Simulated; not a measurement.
Level of theory: DFT PBE, scalar-relativistic, plane waves, PAW. All cells share a 420 eV cutoff and Γ-centred k meshes spaced about 0.3 Å⁻¹ or finer (0.25 for metals, 2π included). No spin polarisation.

These are static total energies at zero pressure.

Two relaxed structures of YAl2N3:

A.

Space group Immm (No. 71). a = 3.201 Å, b = 4.027 Å, c = 10.111 Å, α = 90.00°, β = 90.00°, γ = 90.00°
```
atom  site  symmetry       x       y       z
   Y    2d       mmm  0.0000  0.5000  0.0000
  Al    4j       mm2  0.5000  0.0000  0.8109
   N    2b       mmm  0.5000  0.0000  0.0000
   N    4i       mm2  0.5000  0.5000  0.8006
```

B.

Space group Imm2 (No. 44). a = 3.298 Å, b = 10.120 Å, c = 4.604 Å, α = 90.00°, β = 90.00°, γ = 90.00°
| atom | site | symmetry | x | y | z |
| --- | --- | --- | --- | --- | --- |
| Y | 2a | mm2 | 0.0000 | 0.0000 | 0.9962 |
| Al | 4d | m.. | 0.0000 | 0.3270 | 0.9970 |
| N | 2b | mm2 | 0.5000 | 0.0000 | 0.3211 |
| N | 4d | m.. | 0.5000 | 0.3115 | 0.2193 |

Question: Which is lower in energy, and by how much?

Answer: They are level within the accuracy (3 meV/atom apart, with B the lower in these runs). A has space group Immm (No. 71), 10.9 Å³/atom and a gap of 0.12 eV on its mesh; B has Y and Al ordered on zinc blende sites, space group Imm2 (No. 44), 12.8 Å³/atom and a gap of 1.87 eV. Counting N atoms around Al and Y (those within 1.25 times the shortest such distance or 1.15 times the sum of covalent radii, 1.27 where that leaves under three), A has Y 8, Al 5 and B has Y 4, Al 4. In A, Y has 8 N at 2.57 Å, 10 Al at 3.14–3.21 Å and 2 Y at 3.20 Å; Al is surrounded by 5 N at 1.91–2.02 Å, 4 Al at 2.85 Å, 5 Y at 3.14–3.21 Å and 2 Al at 3.20 Å; N on a site of symmetry mmm is surrounded by 2 Al at 1.91 Å and 4 Y at 2.57 Å; 1 more site not described. In B, around Y lie 4 N at 2.23–2.29 Å, 2 Y at 3.30 Å and 10 Al at 3.31–3.33 Å; Al has 4 N at 1.90–1.95 Å, 6 Al at 3.23–3.30 Å and 5 Y at 3.31–3.33 Å; N on a site of symmetry mm2 has 2 Al at 1.93 Å and 2 Y at 2.23 Å; 1 more site not described. Both come from trial cells of a structure search, whose lowest cell (Cmc2_1, 12.6 Å³/atom) lies 124 meV/atom below the lower of the two.

Kohn–Sham gaps at this level usually fall short of measured ones. Small gaps are read on the mesh alone, and bands can cross between its points. Cells relaxed within their symmetry can be saddle points. Some types were kept out of the candidates beforehand, so the set may lack a known form.

Cost: 3 of the runs behind this (PBE cell relaxation; inputs of 6 to 12 atoms) took 3 to 4 min of wall time each, on one thread of Arm Neoverse V2. Launch command: `dft run input.yaml --threads 1 --pin off --max-ram 2560MiB --backend cpu --events-out ev --progress --plain --runs-dir out`. The hosts were shared with other jobs. The program was a development build.
